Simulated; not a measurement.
CoN: the lowest state among those tried

CoN is taken as a test cell of our own (not relaxed), 2 atoms in the cell.

```yaml
crystal:
  lattice:
    - [0.00000, 2.15000, 2.15000]
    - [2.15000, 0.00000, 2.15000]
    - [2.15000, 2.15000, 0.00000]
  atoms:
    - { symbol: Co, position: [0.03700, 0.01850, 0.01233] }
    - { symbol: N, position: [0.53700, 0.51850, 0.51233] }
```

Atoms are numbered from 1 in the order listed.

These are results of a development build ahead of 0.2.0, DFT, r2SCAN, JTH PAW, plane waves, scalar-relativistic, not measurements.

```
Plane-wave cutoff : 1320 eV
k-point mesh      : 2×2×2 (shift 0.5 0.5 0.5)
Occupations       : Fermi–Dirac smearing, 0.1 eV
```

With one magnetic atom in the cell its copies can only be parallel; orders in a larger cell may lie lower.

The mesh is coarse, so energy differences (and at times their sign) aren't converged.

Orders that need a larger cell or non-collinear spins weren't tried.

Question: The cell was converged 2 times from various starts and settings. Describe the lowest state found.

Answer: Non-magnetic.

Timing: of two timed runs behind this (r2SCAN single point; inputs of 2 atoms), the shorter took 1 s of wall time and the longer 7.2 s, on 2 threads (processor not recorded).
